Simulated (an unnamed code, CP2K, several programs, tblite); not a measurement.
Energy against volume for Cd2SeO, ordered on the wurtzite lattice (P3m1) with 4 atoms a cell, at fixed shape and fractional coordinates, computed by several methods (PBE and r2SCAN, where shown, with plane waves in the unnamed code); the cell shown is that of r2SCAN. With free coordinates or axes held, a curve is too stiff, and on another method's shape its minimum isn't the method's own volume. Space group P3m1 (No. 156), trigonal; conventional cell a = 3.933 Å, c = 6.549 Å, 21.93 Å³ an atom. O is surrounded by 4 Cd at 2.17–2.33 Å; Se is surrounded by 4 Cd at 2.58–2.65 Å; Cd is surrounded by 1 O at 2.17 Å and 3 Se at 2.58 Å; Cd is surrounded by 3 O at 2.33 Å and 1 Se at 2.65 Å. No spin polarisation. The prototype was imposed, so other structures may be more stable. Energies count from each curve's lowest point; fits are third-order Birch-Murnaghan.

```yaml
crystal:
  lattice:
    - [3.93263, 0.00000, 0.00000]
    - [-1.96631, 3.40575, 0.00000]
    - [0.00000, 0.00000, 6.54928]
  atoms:
    - { symbol: O, position: [0.66667, 0.33333, 0.00532] }
    - { symbol: Se, position: [0.33333, 0.66667, 0.48767] }
    - { symbol: Cd, position: [0.66667, 0.33333, 0.67330] }
    - { symbol: Cd, position: [0.33333, 0.66667, 0.08371] }
```

Question: GFN1-xTB (tblite), on the shape of the cell shown, as a cluster of 72 atoms at the zone centre, gives
```csv
V (Å³/atom),E (meV/atom)
19.298,171.65
20.614,81.39
21.930,28.75
23.245,3.91
24.561,0.00
```
What equilibrium volume and bulk modulus follow?

Answer: V₀ = 24.18 Å³ an atom and B₀ = 38 GPa. The lowest point lies at an end of the range, so the fit is barely bracketed.

Question: PBE/DZVP (CP2K), on the shape of the cell shown, gives
```csv
V (Å³/atom),E (meV/atom)
19.298,165.97
20.614,62.48
21.930,12.16
23.245,0.00
24.561,15.63
```
What equilibrium volume and bulk modulus follow?

Answer: V₀ = 23.09 Å³ an atom and B₀ = 61 GPa.

Question: r2SCAN, on the shape of its own relaxed cell, gives
```tsv
V (Å³/atom)	E (meV/atom)
20.614	19.96
21.272	4.68
21.930	0.00
22.587	4.27
23.245	16.10
```
What equilibrium volume and bulk modulus follow?

Answer: V₀ = 21.93 Å³ an atom and B₀ = 73 GPa.

Question: GFN2-xTB (tblite), on the shape of the cell shown, as a cluster of 72 atoms at the zone centre, gives
```csv
V (Å³/atom),E (meV/atom)
19.298,94.11
20.614,42.44
21.930,12.49
23.245,0.00
24.561,1.99
```
What equilibrium volume and bulk modulus follow?

Answer: V₀ = 23.70 Å³ an atom and B₀ = 29 GPa.

light PBE (260 eV and a coarse mesh), on the shape of the cell shown:
```
V (Å³/atom)  E (meV/atom)
     20.175         54.29
     21.052         26.93
     21.930          7.28
     22.807          0.00
     23.684          6.01
     24.561         21.62
```
The points scatter about the fit by more than 0.3 meV an atom, since at so low a cutoff the number of plane waves jumps with the volume, so no fit is quoted.

Wall time of the runs, where recorded: PBE single point in the unnamed code (6 runs, 4 atoms), 1.4 to 2 s each on 2 threads; r2SCAN single point in the unnamed code (5 runs, 4 atoms), 8.7 to 10 s each on 2 threads. They ran on Arm Neoverse V1. Each time covers all that its run computed. The hosts were shared, and the unnamed code was a development build.
